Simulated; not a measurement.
## Band edges against vacuum: clean m faces of wurtzite crystals

Calculated with an electronic-structure code (density functional theory, PAW, plane waves); no spin–orbit coupling unless a column names it. Slabs of 1×1 cells at each crystal's own lattice, atoms relaxed with PBEsol, potentials by HSE06. The vacuum level is measured against the mean potential in the slab's middle, and the bulk valence top against the bulk's mean potential (dense mesh). Spin–orbit coupling would lift the valence tops of the crystals with As, Sb, Se, Te or I.

```tsv
crystal	thickness (Å)	vacuum above the mean potential (eV)	bulk valence top above it (eV)	bulk gap (eV)	ionisation potential (eV)	electron affinity (eV)	slab's top filled level below vacuum (eV)
AgI	29.0	5.86	-0.34	2.52	6.20	3.68	6.14
BN	16.1	15.56	8.43	6.52	?	?	7.21
CdTe	29.1	5.49	-0.26	1.66	5.75	4.09	5.74
GaAs	25.3	6.81	1.62	1.40	5.19	3.79	5.22
InAs	27.3	6.92	1.75	0.46	5.17	4.71	5.20
MgTe	29.0	5.76	-0.78	3.37	6.54	3.17	6.40
SiC	19.5	13.31	7.14	3.16	6.17	3.01	6.18
ZnO	20.5	9.44	2.28	2.53	7.16	4.63	6.78
ZnSe	25.3	7.50	1.20	2.54	6.30	3.76	6.28
```

**Question.** What are the ionisation potential and the electron affinity of BN?

**Answer.** 15.56 − (8.43) = 7.13 eV, and less the gap 0.61 eV.

**Question.** In which slabs does the top filled level lie over 0.15 eV above the bulk valence top, and what does that mean?

**Answer.** ZnO: a filled surface state probably lies in the gap there; margins under about 0.2 eV can be errors of the line-up.

The ionisation potentials largely follow the anion's valence p level: going from ZnSe to ZnO raises the value from 6.30 to 7.16 eV, as O 2p lies deeper than Se 4p. The anion alone doesn't fix it, though. MgTe lies well above CdTe, probably because filled Cd 4d states repel the Te 5p band upwards while Mg has no such shell; differing surface dipoles may contribute. GaAs and InAs have almost the same ionisation potential, so their gap difference appears nearly all in the electron affinity, through the cation-s-rich conduction edge. BN's small affinity fits the large bonding–antibonding splitting of its short, strong bonds.

ZnO's gap of 2.53 eV is clearly below the known one, a familiar shortfall of HSE06, whose share of exact exchange is too small for this oxide. Its ionisation potential is therefore probably too low and its affinity too high. The filled surface state there suggests an O 2p dangling bond. None of these values carries over to polar faces, where the surface dipole differs.

Timing: 18 timed runs behind this (HSE06 single point; inputs of 4 to 32 atoms) took 8 s to 6.1 min of wall time each (median 95 s), on 7 to 8 threads of Arm Neoverse V2, plus one NVIDIA GB200 or GB300 GPU for 16 of the runs. The hosts were shared, so the times are rough. The program was a development build.
